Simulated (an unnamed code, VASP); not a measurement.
## Cross-check of Ga27HN27 (start site: H_i (antibonding, by N)) between VASP and the unnamed code

Aim: how closely do two programs agree when they are given the same cell, functional and k mesh? The cell is taken from a series of runs on this material, whose earlier steps may have relaxed, scaled, displaced or heated it; both programs get it as it stands.

Main program and level: unnamed code; plane waves, with VASP 6.6.1 beside it; r2SCAN.

### 1. Starting point

The cell holds 55 atoms: 27 Ga, 27 N and 1 H. Cell: a = 9.542 Å, b = 9.542 Å, c = 9.542 Å, α = 60.0°, β = 60.0°, γ = 60.0°. It derives from GaN (GaN (F-43m)). Nearest the centre at fractional (0.461, 0.284, 0.461): H55 at 0.15 Å, N41 at 0.88 Å, Ga23 at 2.02 Å, Ga15 at 2.02 Å, Ga14 at 2.03 Å, N47 at 2.41 Å, N39 at 2.41 Å, N38 at 2.42 Å. The cell carries charge +1.

Structure file:

```xyz
55
Lattice="0.0000 6.7473 6.7473 6.7473 0.0000 6.7473 6.7473 6.7473 0.0000" Properties=species:S:1:pos:R:3 pbc="T T T"
Ga    6.7460   13.4834    6.7438
Ga    8.9862    2.2527    6.7421
Ga    4.5028   11.2402    6.7438
Ga    2.2451    0.0026    2.2429
Ga    4.4889    2.2465    2.2429
Ga    6.7519   11.2343    8.9862
Ga   11.2451   13.4884   11.2429
Ga    6.7482    8.9717   11.2405
Ga    9.0145   11.2380   11.2405
Ga    6.7443    2.2527    8.9840
Ga    8.9861    4.4947    8.9840
Ga    4.5077    6.7312    2.2391
Ga    2.2450    2.2465    4.4867
Ga    4.4390    4.3675    4.4368
Ga    6.8711    6.7998    4.4369
Ga   11.2427    8.9717    6.7460
Ga    6.7798    4.4591    6.7776
Ga    9.0145    6.7436    6.7460
Ga    6.7460   11.2402    4.5006
Ga    2.2413    6.7312    4.5055
Ga    4.5077    8.9976    4.5055
Ga    8.9884   11.2343    6.7497
Ga    4.4391    6.7998    6.8690
Ga    6.7519    8.9979    6.7497
Ga   11.2427   11.2380    9.0123
Ga    6.7481    6.7436    9.0123
Ga    9.0024    8.9839    9.0002
N     1.1191    1.1248    1.1169
N     3.3669    3.3726    1.1169
N     5.6285    5.6104    1.1238
N     3.3708    1.1208    3.3686
N     5.6351    3.3479    3.3598
N     7.8909    5.6038    3.3599
N     5.6229    1.1152    5.6207
N     7.8518    3.3871    5.6065
N    10.1237    5.6161    5.6207
N     1.1191    3.3726    3.3647
N     3.3769    5.6052    3.3747
N     5.6338    7.8620    3.3747
N     3.3620    3.3479    5.6329
N     5.5346    5.7041    5.5325
N     7.8909    7.8770    5.6329
N     5.6087    3.3871    7.8496
N     7.8518    5.6303    7.8496
N    10.1277    7.8585    7.8803
N     1.1260    5.6104    5.6263
N     3.3769    7.8620    5.6316
N     5.6285   10.1130    5.6263
N     3.3620    5.6038    7.8887
N     5.6351    7.8770    7.8887
N     7.8791   10.1072    7.8769
N     5.6229    5.6161   10.1215
N     7.8824    7.8585   10.1255
N    10.1278   10.1038   10.1256
H     4.9386    6.2996    4.9365
```

### 2. VASP: single point, r2SCAN

With cell and atoms fixed, the geometry can't cause a difference; cores, projectors, grids and the points listed under the comparison can.

Lines of VASP's logs that name or quote its potential files are left out.

Input file INCAR:

```
SYSTEM = Ga27HN27
PREC = Accurate
ENCUT = 580
EDIFF = 1E-06
NELM = 120
ISMEAR = 0
SIGMA = 0.01
LREAL = Auto
ALGO = Normal
METAGGA = R2SCAN
LASPH = .TRUE.
NELECT = 486
NBANDS = 288
LORBIT = 11
LWAVE = .FALSE.
LCHARG = .FALSE.
ISIF = 2
ISYM = 0
GGA_COMPAT = .FALSE.
EFERMI = MIDGAP
LMIXTAU = .TRUE.
KPAR = 4
```

Input file POSCAR:

```
Ga27HN27
1.0
    0.0000000000      6.7472908298      6.7472908298
    6.7472908298      0.0000000000      6.7472908298
    6.7472908298      6.7472908298      0.0000000000
Ga N H
27 27 1
Direct
    0.9990082204      0.0004794778      0.9993312132
    0.0006390618      0.9985889008      0.3332290585
    0.9990110062      0.0004736699      0.6668729402
    0.0000296095      0.3323860539      0.0003526021
    0.0000305486      0.3323785449      0.3329141563
    0.9980771856      0.3337511294      0.6669293905
    0.9993793298      0.6669012977      0.9997023225
    0.9977335476      0.6681923748      0.3319349796
    0.9977337898      0.6681935550      0.6678259126
    0.3329060659      0.9985889008      0.0009620544
    0.3329100737      0.9985816349      0.3332330663
    0.3306984293      0.0011516364      0.6669215822
    0.3325911636      0.3323785449      0.0003535412
    0.3234871356      0.3340858910      0.3238101282
    0.3235054599      0.3340816050      0.6842742997
    0.3316119870      0.6681923748      0.9980565402
    0.3302784635      0.6742096698      0.3306014561
    0.3316171943      0.6681850290      0.6678294501
    0.6665499475      0.0004736699      0.9993339989
    0.6665985895      0.0011516364      0.3310214220
    0.6665956406      0.0011576435      0.6669186332
    0.6666063978      0.3337511294      0.9984001783
    0.6839513070      0.3340816050      0.3238284526
    0.6666142820      0.3337467722      0.6669372746
    0.6675029200      0.6681935550      0.9980567824
    0.6675064575      0.6681850290      0.3319401869
    0.6655769782      0.6683215275      0.6658999709
    0.0831874461      0.0823514840      0.0835104387
    0.0831911044      0.0823470704      0.4166478056
    0.0819403971      0.0846161486      0.7495700876
    0.0828975253      0.4163528667      0.0832205179
    0.0794875898      0.4184576116      0.4167017086
    0.0794950533      0.4184626898      0.7510322174
    0.0824796214      0.7505563511      0.0828026141
    0.0846146867      0.7463162557      0.4173789781
    0.0824843960      0.7505530682      0.7498583155
    0.4163248129      0.0823470704      0.0835140971
    0.4152043585      0.0849579248      0.4155273512
    0.4152010822      0.0849523264      0.7500135241
    0.4163787159      0.4184576116      0.0798105825
    0.4225313158      0.3974201987      0.4228543085
    0.4163896855      0.4184490580      0.7510362772
    0.4170559854      0.7463162557      0.0849376793
    0.4170632090      0.7463139368      0.4173862017
    0.4157993822      0.7521157244      0.7488907159
    0.7492470948      0.0846161486      0.0822633897
    0.7496905315      0.0849523264      0.4155240748
    0.7492500344      0.0846151140      0.7495730271
    0.7507092247      0.4184626898      0.0798180459
    0.7507132845      0.4184490580      0.4167126781
    0.7488220468      0.4185945398      0.7491450395
    0.7495353228      0.7505530682      0.0828073887
    0.7485677232      0.7521157244      0.4161223749
    0.7485677090      0.7521249087      0.7488907016
    0.4666601744      0.2649615276      0.4669831671
```

Input file KPOINTS:

```
Points of the shifted mesh
8
Reciprocal
 0.2500000000  0.2500000000  0.2500000000 1
 0.2500000000  0.2500000000  0.7500000000 1
 0.2500000000  0.7500000000  0.2500000000 1
 0.2500000000  0.7500000000  0.7500000000 1
 0.7500000000  0.2500000000  0.2500000000 1
 0.7500000000  0.2500000000  0.7500000000 1
 0.7500000000  0.7500000000  0.2500000000 1
 0.7500000000  0.7500000000  0.7500000000 1
```

Potentials, in the order of the species: Ga_d, N and H (PBE family, release 64).

Run with:

```sh
$ mpirun -np 8 vasp_std
```

Numbers of over 12 decimals in the logs are rounded to 6 here.

Log:

```text
[banner, memory and clock lines left out]
running    8 mpi-ranks, on    1 nodes
[...]
|                                                                             |
|           W    W    AA    RRRRR   N    N  II  N    N   GGGG   !!!           |
|           W    W   A  A   R    R  NN   N  II  NN   N  G    G  !!!           |
|           W    W  A    A  R    R  N N  N  II  N N  N  G       !!!           |
|           W WW W  AAAAAA  RRRRR   N  N N  II  N  N N  G  GGG   !            |
|           WW  WW  A    A  R   R   N   NN  II  N   NN  G    G                |
|           W    W  A    A  R    R  N    N  II  N    N   GGGG   !!!           |
|                                                                             |
|     For optimal performance we recommend to set                             |
|       NCORE = 2 up to number-of-cores-per-socket                            |
|     NCORE specifies how many cores store one orbital (NPAR=cpu/NCORE).      |
|     This setting can greatly improve the performance of VASP for DFT.       |
[...]
DAV:   5    -0.731458519322E+03   -0.44576E+02   -0.44103E+02  7736   0.474E+01BRMIX: very serious problems
 the old and the new charge density differ
 old charge density:   487.00000 new  486.00000
BRMIX: very serious problems
 the old and the new charge density differ
 old charge density:   487.00000 new  486.00000
BRMIX: very serious problems
 the old and the new charge density differ
 old charge density:   487.00000 new  486.00000
BRMIX: very serious problems
 the old and the new charge density differ
 old charge density:   487.00000 new  486.00000
    0.373E+01
DAV:   6    -0.633257922603E+03    0.98201E+02   -0.16533E+02  7448   0.581E+01    0.122E+01
DAV:   7    -0.596271281907E+03    0.36987E+02   -0.34031E+01  5352   0.150E+01    0.839E+00
DAV:   8    -0.626645845960E+03   -0.30375E+02   -0.20142E+01  5440   0.312E+01    0.462E+00
DAV:   9    -0.600237264741E+03    0.26409E+02   -0.68804E+00  5144   0.133E+01    0.213E+00
[...]
DAV:  26    -0.599891401945E+03   -0.67028E-05   -0.21783E-07  2832   0.109E-02    0.594E-04
DAV:  27    -0.599891405360E+03   -0.34151E-05   -0.82741E-07  3040   0.494E-03    0.677E-04
DAV:  28    -0.599891404997E+03    0.36324E-06   -0.53492E-07  2832   0.307E-03
   1 F= -.59989140E+03 E0= -.59989140E+03  d E =0.000000E+00
```

OUTCAR, selected parts (step 2):

```text
  Total       -2.1253544     -2.1378233     -2.1244617      1.8660043      1.8508431     -2.1038218
  in kB       -5.5427291     -5.5752470     -5.5404010      4.8663680      4.8268289     -5.4865741
  external PRESSURE =      -5.5527923 kB  Pullay stress =       0.0000000 kB

 POSITION                                       TOTAL-FORCE (eV/Angst)
 -----------------------------------------------------------------------------------
      6.74601     13.48338      6.74383         0.001430      0.000274      0.001506
      8.98616      2.25271      6.74208        -0.009758      0.010914     -0.001620
      4.50278     11.24020      6.74381         0.003342     -0.005543      0.005623
      2.24508      0.00258      2.24291        -0.001961      0.006204     -0.001850
      4.48892      2.24647      2.24286        -0.001594      0.000646     -0.000013
      6.75188     11.23428      8.98623        -0.006726     -0.009779     -0.004101
     11.24506     13.48839     11.24288         0.000240      0.009288     -0.002550
      6.74815      8.97166     11.24049         0.003808      0.002715     -0.003895
      9.01451     11.23802     11.24050         0.006942     -0.003909      0.004552
      6.74426      2.25271      8.98398        -0.002725      0.011573     -0.008230
      8.98614      4.49466      8.98396        -0.006689      0.016719     -0.004284
      4.50768      6.73123      2.23909        -0.004446     -0.003770      0.006800
      2.24504      2.24647      4.48674        -0.000709      0.001449     -0.002431
      4.43902      4.36750      4.43684         0.006826      0.010854      0.007043
[...]
-----------------------------------------------------------------------------------
    total drift:                                0.024326     -0.020288      0.019720

  FREE ENERGIE OF THE ION-ELECTRON SYSTEM (eV)
  ---------------------------------------------------
  free  energy   TOTEN  =      -599.8914049968 eV

  energy  without entropy=     -599.8914049968  energy(sigma->0) =     -599.89140500

[... 2 further parts left out ...]
```

The run ends at a pressure of -0.56 GPa, with forces up to 0.11 eV/Å.

### 3. The unnamed code: single point, r2SCAN

The unnamed code runs on its PAW soft_1 files.

The same cell, functional and mesh now go to the unnamed code.

Input file input.yaml:

```yaml
crystal:
  checkpoint: "../qp1.relax.run"
  host: checkpoint
total_charge: 1
basis:
  ecutwfc: 500
  xc_grid: 2
hamiltonian:
  xc: r2scan
  pseudopotentials: { kind: paw, paw: { folder: soft_1 } }
kpoints:
  mp_grid: { grid: [2, 2, 2], shift: [0.5, 0.5, 0.5] }
scf:
  occupations: { method: fixed }
  max_iter: 80
output:
  forces: true
  eigenvalues: true
  charged_corrections:
    epsilon: 6.0
    static_epsilon: 10.56
    defect_position: [0.460735, 0.284462, 0.460735]
  eigenstates: { localisation: true }
  populations: true
  band_densities: [{ bands: [v1, v1] }, { bands: [c1, c1] }]
  write_density: true
  write_potential: true
  volumetric_format: npy
checkpoint:
  read: "../qp1.relax.run"
  write: "../qp1.point.run"
  compress: false
  write_wavefunctions: false
  write_every: 100000
```

Run with:

```sh
$ dft run input.yaml --threads 4 --pin off --max-ram 15073MiB --backend cpu --events-out ev --progress --plain --runs-dir out
```

Log:

```text
crystal.checkpoint: the structure is that of <dir>, a `relax` run, at its step 6: its result, under r2scan at a charge of 1 e; 55 atoms read, 0 with a starting moment; crystal.structure_sha256 for this input is
Engine: dft, aarch64-unknown-linux-gnu
Pseudopotentials: kind: paw
Pseudopotential: Ga, paw, valence charge 13, recommended cutoff 500 eV (meta_gga), soft_1/Ga.paw
Pseudopotential: N, paw, valence charge 5, recommended cutoff 500 eV (meta_gga), soft_1/N.paw
Pseudopotential: H, paw, valence charge 1, recommended cutoff 500 eV (meta_gga), soft_1/H.paw
Functional definition: r2SCAN
  parameter k0 = 0.174
  parameter k1 = 0.065
  parameter a1 = 4.9479
  exchange = r2scan_x(k0 = k0, k1 = k1, a1 = a1)
  correlation = r2scan_c
Crystal: 55 atoms, lattice volume = 614.353 Å³
Basis set: ecut = 500 eV, 15593 PW (Γ), exchange–correlation on 144×144×144 points (8 copies of the dense FFT grid, shifted against one another)
Bands: 298, of which v1, the nominal top of the filled ones, is band 243 counted from 1 (242 counted from 0)
Symmetry: 1 space group operations
Space group: P1 (ITA 1), of the structure as read, at distance tolerance 8.5e-5 Å
k-points: 4 of 8 (time reversal used)
Non-local potential: Ga, projectors of the file, l = 0: 2, l = 1: 2, l = 2: 3, l = 3: 1
Non-local potential: N, projectors of the file, l = 0: 2, l = 1: 2, l = 2: 1
Non-local potential: H, projectors of the file, l = 0: 2, l = 1: 1
PAW form: soft (Blöchl's): semilocal exchange-correlation on the pseudo side does not see the compensation charge
PAW frozen core: Ga, regenerated for the run's functional (the file was generated under x = pbe(κ = 0.804, μ = 0.219515), c = pbe(β = 0.066725))
PAW frozen core: N, regenerated for the run's functional (the file was generated under x = pbe(κ = 0.804, μ = 0.219515), c = pbe(β = 0.066725))
PAW one-centre angular grid: Ga, 590 points (default); XC on 160 Gauss nodes
PAW one-centre angular grid: N, 302 points (default); XC on 160 Gauss nodes
PAW one-centre angular grid: H, 302 points (default); XC on 160 Gauss nodes
Initial density: read from a saved state, or passed on in memory by an earlier SCF of this step, an earlier step, the calling program or the single point that the run made first
Stability of the state it starts from, as read at its close in the unpolarized treatment: not read negative (Ritz values of 1 − χ₀K, real part plus size of imaginary part, from 0.97 to 1.4, by its mixing steps under no symmetry)
Initial wavefunctions: those read from a saved state, or passed on in memory by an earlier step or the calling program
Functional: x = r2scan, c = r2scan; τ floored in thin density (d = 2e-4 eV/Å³)
SCF iter   1: F=—  HF=-112787.698427 eV  |F-HF|=—  |Δ(HF+E_count)|=         —  Δρ=7.30e-7  dr2=3.49e-9  dr2_τ=3.13e-10  ethr=2.27e-12  ⟨swp⟩=3.0  Hψ=2933  notcnv=0
preconditioner: auto → Resta (q_TF=auto, 2.624 Å⁻¹)  ε∞=4.6  [insulator: Δε(μ)=2.872 eV  Ē_g=17.495 eV  n_scr=168 (ndim 8)  ℏωp=33.0 eV  f_vac=0.002  ε∞_Penn≈4.6]
SCF iter   2: F=-112787.698427 eV  HF=-112787.698427 eV  |F-HF|=8.44e-10  |Δ(HF+E_count)|=   1.37e-9  Δρ=4.98e-7  dr2=1.66e-9  dr2_τ=3.36e-11  ethr=1.00e-12  ⟨swp⟩=6.0  Hψ=5262  notcnv=0
SCF 1 converged in 2 iterations: F = -112787.698427 eV  dr2 = 1.66e-9
  greatest PAW one-centre occupation: 0.994 electrons in one spin orbital (limit 2), on the Ga atom at site 44 (counted from 0), in its partial waves of l = 2
SCF converged after 2 iterations
Free energy (F): -112787.698427 eV
Harris-Foulkes:  -112787.698427 eV  (|F-HF|=8.44e-10)
Internal energy: -112787.698427 eV  (E = F + TS)
E sigma→0 (E₀):  -112787.698427 eV
Fermi energy:    9.390308 eV
--- Per-component energies (eV) ---
  E_band       = -404.973596
  E_kinetic    = 6498.234944
  E_local      = -38146.593506  (includes V_loc(G=0)·N_el)
  E_nonlocal   = -1432.777414
  E_hartree    = 24229.326928
  E_xc         = -3128.654276
  E_vxc        = -3781.362088  (∫ρ·V_xc dr)
  E_paw        = -57818.220038  (= ΣΔE_a)
  E_vpaw       = -12207.273782  (= ΣTr[D̂ρ^β])
  E_aug_tail   = 0.000394  (compensation charges beyond the density's cutoff)
  E_vtau       = 206.144094  (kinetic-family band-sum trace: ∫τ·v_τ [+ j·A + Jᵃ·Aᵃ] dr)
  E_ewald      = -42970.584445
  E_core_change = -18.431014  (= ΣΔE_core)
  E_smearing   = -0.000000  (= −TS)
  E_closure    = 0.000000  (closes the sum)
  E_deformation_potential = 18.137281  (in the stress; not in F)
  Σ components = -112787.698427   (vs F -112787.698427, Δ=0.00e0)
--- Forces (eV/Å), atoms counted from 1 ---
  atom   1  Ga     0.00003388    -0.00047609     0.00014531
  atom   2  N      0.00004132     0.00018053     0.00009425
  atom   3  Ga    -0.00004554    -0.00005423     0.00011020
  atom   4  N      0.00002210     0.00030042     0.00031863
  atom   5  Ga     0.00061169    -0.00014198     0.00000542
[...]
k-point 2: bands = [... 239 lower, 8.7763, 8.9721, 9.0879, 9.2181, 13.2682, 13.5902, 13.8354, 14.3383, ... 51 higher]
  k-point 3: bands = [... 239 lower, 8.7684, 8.9541, 9.0870, 9.2061, 13.2649, 13.5851, 13.8396, 14.2901, ... 51 higher]
--- Löwdin populations: 55 sites ---
  site symbol       q [e]
     0     Ga     12.1507
     1      N      5.7958
     2     Ga     12.1533
     3      N      5.7958
     4     Ga     12.1507
     5      N      5.7974
     6     Ga     12.1520
     7      N      5.7968
     8     Ga     12.1519
     9      N      5.7983
    10     Ga     12.1430
    11      N      5.7983
    12     Ga     12.1508
    13      N      5.7975
    14     Ga     12.1470
    15      N      5.7930
    16     Ga     12.1470
    17      N      5.7975
    18     Ga     12.1533
    19      N      5.7958
    20     Ga     12.1532
    21      N      5.8024
    22     Ga     12.1606
    23      N      5.8024
[...]
47      N      5.7973
    48     Ga     12.1470
    49      N      5.7975
    50     Ga     12.1470
    51      N      5.7967
    52     Ga     12.1481
    53      N      5.7967
    54      H      0.6830
  spilling = 0.001651 (of n_electrons = 486.000000)
--- Band densities, each state counted as filled ---
  window                                       electrons  max residual (eV)  cut levels
  bands: [v1, v1]                               2.000000             1.5e-9           0
  bands: [c1, c1]                               2.000000             8.9e-6           0
```

Run time: 55 s. Hardware: 4 threads of Arm Neoverse V1, shared host; peak memory 4.3 GiB.

### 4. Differences

Known differences besides the potentials themselves: VASP keeps PBE cores, the unnamed code makes them for the functional; fixed occupations in the unnamed code, narrow Gaussian smearing in VASP; the cutoff is 500 eV in the unnamed code and 580 eV in VASP (PREC = Accurate, projectors in real space). Total energies have different zeros and are not compared.

Both answers:

| quantity | unnamed code | VASP | difference |
| --- | --- | --- | --- |
| gap on the k mesh (eV) | 2.872 | 2.863 | +0.009 |

The largest component of a force difference here is 47 meV/Å. A gap on the mesh is an upper bound, since the band edges may lie between its points. The cell carries a charge of +1 e against a uniform background, so its pressure also hangs on how the neutralising background is counted, and in a defect's cell a gap may be the spacing between its levels.

### 5. Summary of results

| Item | Value |
| --- | --- |
| difference in gap on the k mesh (single point, r2SCAN) | 0.0094 eV |
| r.m.s. force difference (single point, r2SCAN) | 11 meV/Å |

What this shows: The r.m.s. force difference is 11 meV/Å (single point, r2SCAN), within the 12 meV/Å picked in this series as the mark of a large difference. How closely two codes agree says nothing of how well the functional describes the real material.

[Lines on the potential files, build, host, timing and source positions are cut from VASP's logs without a mark.]

[Logs are printed without paths, hosts, clocks, repeated set-up lines and the standing remarks that a program may print on its own settings, such as how far it seeks lower states.]

[Hosts, paths, dates, database ids (printed as entryN), source tags and the programs' standing remarks are cut or masked in the printed files.]

[VASP runs that did not converge can be left out without a line of their own.]
